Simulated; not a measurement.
Settings compared: CsAgCl2

Run with:

```bash
dft run input.yaml --threads 1 --pin off --max-ram 2560MiB --backend cpu --events-out ev --progress --plain --runs-dir out
```

input.yaml:

```yaml
crystal:
  lattice:
    - [0.0, 4.430405, 0.0]
    - [9.631948, -2.215203, 0.0]
    - [0.0, 0.0, -5.758549]
  atoms:
    - { symbol: Cs, position: [0.583, 0.166, 0.75] }
    - { symbol: Cs, position: [0.417, 0.834, 0.25] }
    - { symbol: Ag, position: [0.2, 0.4, 0.25] }
    - { symbol: Ag, position: [0.8, 0.6, 0.75] }
    - { symbol: Cl, position: [0.929, 0.858, 0.75] }
    - { symbol: Cl, position: [0.071, 0.142, 0.25] }
    - { symbol: Cl, position: [0.22, 0.44, 0.75] }
    - { symbol: Cl, position: [0.78, 0.56, 0.25] }
  symmetry: { tolerance: 0.0003 }
kpoints:
  mp_grid: { grid: [4, 4, 3], shift: [0, 0, 0] }
magnetization:
  spin_polarized: false
scf:
  occupations: { method: fermi_dirac }
hamiltonian:
  pseudopotentials: { kind: paw }
  xc: r2scan
basis:
  ecutwfc: 500
output:
  forces: true
  stress: true
  eigenvalues: true
```

Origin of the cell: a known structure type with other elements, at an estimated volume, so it need not be a known compound.

The smearing width isn't typed, so it takes its default of 0.1 eV.

Output of this run (shortened):

```
SCF iter   1: F=—  HF=-30925.489247 eV  Δρ=5.59e-3  dr2=5.83e-2  dr2_τ=1.48e-2
SCF iter   2: F=—  HF=-30925.521252 eV  Δρ=2.75e-3  dr2=9.30e-3  dr2_τ=1.58e-3  defer=38
SCF iter   3: F=—  HF=-30925.521028 eV  Δρ=9.44e-4  dr2=1.59e-3  dr2_τ=1.05e-4  defer=24
SCF iter   4: F=—  HF=-30925.520962 eV  Δρ=1.57e-4  dr2=6.38e-5  dr2_τ=8.61e-6  defer=24
SCF iter   5: F=—  HF=-30925.521113 eV  Δρ=4.36e-5  dr2=6.45e-6  dr2_τ=5.31e-7  defer=24
SCF iter   6: F=—  HF=-30925.521117 eV  Δρ=9.82e-6  dr2=3.26e-7  dr2_τ=1.60e-8  defer=24
SCF iter   7: F=-30925.521117 eV  HF=-30925.521117 eV  Δρ=2.08e-6  dr2=1.47e-8  dr2_τ=6.27e-10
SCF 1 converged in 7 iterations: F = -30925.521117 eV  dr2 = 1.47e-8
SCF converged after 7 iterations
Free energy (F): -30925.521117 eV
Harris-Foulkes:  -30925.521117 eV  (|F-HF|=8.89e-9)
Internal energy: -30925.521117 eV  (E = F + TS)
E sigma→0 (E₀):  -30925.521117 eV
Entropy (-TS):   -0.000000 eV (-0.000 meV/atom)
Fermi energy:    5.887077 eV
--- Per-component energies (eV) ---
  E_band       = -1036.762136
  E_kinetic    = 1985.820011
  E_local      = -10554.693691  (includes V_loc(G=0)·N_el)
  E_nonlocal   = 342.283607
  E_hartree    = 4666.499107
  E_xc         = -1096.056000
  E_vxc        = -1336.287489  (∫ρ·V_xc dr)
  E_paw        = -20704.462315  (= ΣΔE_a)
  E_vpaw       = -886.035153  (= ΣTr[D̂ρ^β])
  E_aug_tail   = 0.000278  (compensation charges beyond the density's cutoff)
  E_vtau       = 79.152906  (kinetic-family band-sum trace: ∫τ·v_τ [+ j·A + Jᵃ·Aᵃ] dr)
  E_ewald      = -5563.447625
  E_core_change = -1.464490  (= ΣΔE_core)
  E_smearing   = -0.000000  (= −TS)
  Σ components = -30925.521117   (vs F -30925.521117, Δ=0.00e0)
--- Forces (eV/Å), atoms counted from 1 ---
  atom   1  Cs    -0.028142     0.000000     0.000000
[… 2 lines left out …]
  atom   4  Ag    -0.290702     0.000000     0.000000
  atom   5  Cl     0.198429    -0.000000     0.000000
  atom   6  Cl    -0.198429     0.000000     0.000000
  atom   7  Cl     0.212049    -0.000000     0.000000
  atom   8  Cl    -0.212049     0.000000     0.000000
  max |Σ_I F_I| component: 8.33e-17 eV/Å
--- Stress (GPa, compression-positive) ---
        0.272198      -0.000000       0.000000
       -0.000000      -0.874629       0.000000
        0.000000       0.000000      -0.741834
  P = ⅓ Tr σ = -0.4481 GPa (-4.481 kbar)
```

The same input was run again with these changes:

1. `basis.ecutwfc` 500 → "250 eV"; `scf.n_extra_bands` default → 1
2. `scf.lower_state_search` default → standard
3. `basis.ecutwfc` 500 → "250 eV"; `kpoints.mp_grid.grid` [4, 4, 3] → [6, 6, 4]
4. `hamiltonian.dispersion` default → d4; `hamiltonian.hubbard` default → { sites: [{ species: Ag, l: d, u_eff: 8.0 }], double_counting: fll }

```tsv
run	end	SCF iterations	P (GPa)	max force component (eV/Å)	moment (μB)	ΔE(σ→0) (meV/atom)
base	converged	7	-0.45	0.291	–	0
1	converged	8	-0.36	0.326	–	371.03
2	converged	7	-0.45	0.291	–	0.00
3	converged	7	-0.36	0.326	–	367.45
4	converged	9	-0.34	0.453	–	–
```

Energies are compared only where functional, datasets, charge and starting cell are the same.

Not properties of the system: run 1 (too coarse or loose: `basis.ecutwfc` = "250 eV", `scf.n_extra_bands` = 1), run 3 (too coarse or loose: `basis.ecutwfc` = "250 eV").

Run 1: the cutoff lies below the datasets' advice.
Run 3: the cutoff lies below the datasets' advice.

The base run took 14 s of wall time on 1 CPU thread(s) of a shared host, from the program's own first density.
